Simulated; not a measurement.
# Two states of CsCrP2S7

```xyz
11
Lattice="6.8063 0.0000 0.0000 0.5898 -6.5820 0.0000 0.0000 0.0000 22.1623" Properties=species:S:1:pos:R:3 pbc="T T T"
Cs    0.6305   -0.3200   13.1009
Cr    3.9730   -3.3213   10.4438
P     4.8741   -4.1820   13.4167
P     3.2248   -0.2345    9.5374
S     6.0578   -4.1155   11.6489
S     1.8281   -2.0620    9.5880
S     2.9741   -3.3005   12.7900
S     4.7187   -0.8215   10.2817
S     5.1653   -3.6720    8.5000
S     2.7070   -5.3416   10.2098
S     4.6645   -6.2307   13.6623
```

Single point with r2SCAN, dipole correction along c. Cutoff 500 eV, PAW datasets, 3×3×1 (shifted by 0, 0.5, 0 steps) k mesh, fermi-dirac filling (width 0.1 eV).

State A: no moments (no spin polarisation). State B: Cr2 up, S9 down (collinear spin).

**Question.** Compare the two self-consistent states.

**Answer.** State B is lower by 140.3 meV an atom at zero smearing; in free energy at this smearing B lies -132.0 meV an atom from A.

| state | free energy (meV/atom) | largest moment in a small sphere (μB) | net moment (μB/cell) | gap on mesh (eV) | pressure (GPa) | largest force (eV/Å) |
| --- | --- | --- | --- | --- | --- | --- |
| A | 132.0 | 0.00 | 0.00 | metal | -1.0 | 8.00 |
| B | 0.0 | 2.62 | 0.99 | 0.37 | -0.5 | 7.76 |

Origin: a slab in vacuum, so it need not be a known compound. Caveats: the exchange-correlation potential is rough where the density is thin; an odd or shifted mesh can miss the band edges, so this level's true gap may be smaller; atoms or cell far from equilibrium; stress is the mean over slab and vacuum; odd electron count without spin polarisation, so a magnetic state may lie lower; the k mesh is coarse if the cell is a metal.

Of two timed runs behind this (inputs of 11 atoms), the shorter took 92 s of wall time and the longer 2.4 min, on 4 threads (processor not recorded). The program was a development build.
